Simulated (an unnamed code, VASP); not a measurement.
Mn: VASP beside the unnamed code

```xyz
2
Lattice="0.0000 2.4743 2.4743 2.4743 0.0000 2.4743 2.4743 2.4743 0.0000" Properties=species:S:1:pos:R:3 pbc="T T T"
Mn    0.6186    0.6186    0.6186
Mn    4.3301    4.3301    4.3301
```

Alike in both runs: task single point; functional BLYP; k mesh 12 × 12 × 12; occupations fermi-dirac, width 0.1 eV; no spin polarisation.

|  | VASP | unnamed code |
| --- | --- | --- |
| version | VASP 6.6.1 | unnamed code |
| potentials or method | VASP PAW PBE potentials, release 64 (Mn_pv) | plane waves (420 eV) with PAW, scalar-relativistic |
| plane-wave cutoff (eV) | 520 | 420 |
| valence electrons in the cell | 26 | 30 |

The unnamed code gave:

```
pressure (GPa) : 5.8
```

Question: Which values does VASP return?

Answer: Pressure (GPa): 6.5.

The two sets of potentials don't hold the same shells in valence.

Caveats: the PAW data sets were made with another functional, which shifts forces and pressure a little (VASP); the run has no spin polarisation. Spin polarisation is off, so any magnetic state and its effect on volume and gap are missing.
